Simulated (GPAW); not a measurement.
Runs of GPAW 26.7.0 on CrF2. Symmetry: P-3m1, No. 164, trigonal system. Conventional cell: a = 3.036 Å, b = 3.036 Å, c = 4.898 Å, α = 90.00°, β = 90.00°, γ = 120.00°. Cr (site symmetry -3m) has 6 F at 2.14 Å as nearest neighbours. Around F (site symmetry 3m) lie 3 Cr at 2.14 Å. Measurements of this composition are mostly on another form, of space group No. 14.

```tsv
level	potentials or basis	pressure (GPa)	moment (μB)	largest force (eV/Å)
LDA	the program's PAW data sets (release 1.2.1) made for this functional, pw	-9.8	4.00	(b)
revPBE	the program's PAW data sets (release 1.2.1) made for this functional, pw	3.4	4.00	0.88
RPBE	the program's PAW data sets (release 1.2.1) made for this functional, pw	(a)	4.00	0.83
PBE	GPAW PAW data sets (gpaw-data 1.2.1), pw	-0.2	4.00	1.04
PBEsol	PAW data sets generated in the run's folder for this functional, pw	-4.1	4.00	1.24
```

Alike in all rows: task band structure; spin collinear, ferromagnetic start; cell as given; k mesh 7 × 7 × 5; cutoff (eV) 800; smearing fermi-dirac 0.05 eV.

Task: Fill in the values left out.

Result: (a) 4.3; (b) 1.57.

Caveats: a cell with one magnetic atom can't hold antiferromagnetic order, which such compounds often take; forces of over 1 eV/Å show positions far from the minimum, so gaps and moduli don't describe the material at rest (some runs).

Wall-clock times with 3 atoms in the input: LDA band structure, 53 s; revPBE band structure, 56 s; RPBE band structure, 56 s; PBE band structure, 59 s; PBEsol band structure, 60 s. They ran on one thread of Intel Xeon 6975P-C (Granite Rapids). The times give a sense of scale, and aren't a controlled comparison. The hosts were shared with other jobs.
